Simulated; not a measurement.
The cell is B3Sb2N as one 6-atom ordering (I-4m2) on the zincblende lattice; cell and atoms were relaxed with r2SCAN. Space group I-4m2 (No. 119), tetragonal; a = 3.397 Å, c = 14.339 Å in the conventional setting, 13.79 Å³ an atom. N is surrounded by 4 B at 1.89 Å; B is surrounded by 2 N at 1.89 Å and 2 Sb at 2.19 Å; Sb is surrounded by 4 B at 2.18–2.19 Å; B is surrounded by 4 Sb at 2.18 Å.

```
CELL_PARAMETERS angstrom
-1.69833 1.69833 7.16952
1.69833 -1.69833 7.16952
1.69833 1.69833 -7.16952
ATOMIC_POSITIONS crystal
N 0.00000 0.00000 0.00000
B 0.55790 0.05790 0.50000
Sb 0.65454 0.65454 0.00000
B 0.25000 0.75000 0.50000
Sb 0.34546 0.34546 0.00000
B 0.94210 0.44210 0.50000
```

The questions ask for values computed with a plane-wave code on this geometry. (Calculated; non-magnetic; the phase may be known or hypothetical.)

Given (10×10×10 mesh): With PBE the bands overlap by 0.30 eV (counted from 1, band 22 peaks at Γ and band 23 bottoms out at Γ–M (0.50 of the way from Γ)): no gap.

Problem. Estimate the gap with PBE+SOC on 10×10×10.

Solution. With PBE+SOC the bands overlap by 0.10 eV (counted from 1, band 44 peaks at Γ and band 45 bottoms out at Γ–M (0.50 of the way from Γ)): no gap.

Problem. What does r2SCAN give for the gap (10×10×10 mesh)?

Solution. With r2SCAN the bands overlap by 0.28 eV (counted from 1, band 22 peaks at Γ and band 23 bottoms out at Γ–M (0.40 of the way from Γ)): no gap.

Problem. What do these levels agree on?

Solution. No level opens a gap, but no hybrid is among them, and semilocal functionals can close a real gap.

Only the levels marked +SOC include spin-orbit coupling.

Where bands overlap the cell is a metal at that level, and these k meshes limit energies, forces and stress. Overlaps of a few tenths of an eV in semilocal functionals can be an artefact that a hybrid or GW lifts.

Run times: 5 timed runs behind this (inputs of 6 atoms) took 10 s to 1.8 min of wall time each (median 57 s), on 4 threads of Arm Neoverse V1. For example: PBE band structure, 10 s; r2SCAN single point, 19 s; PBE relaxation, 80 s; r2SCAN relaxation, 1.8 min. Launch command: `dft run input.yaml --threads 4 --pin off --max-ram 6451MiB --backend cpu --events-out ev --progress --plain --runs-dir out`. The times give a sense of scale, and aren't a controlled comparison. The hosts were shared, so the times are rough. The program was a development build.
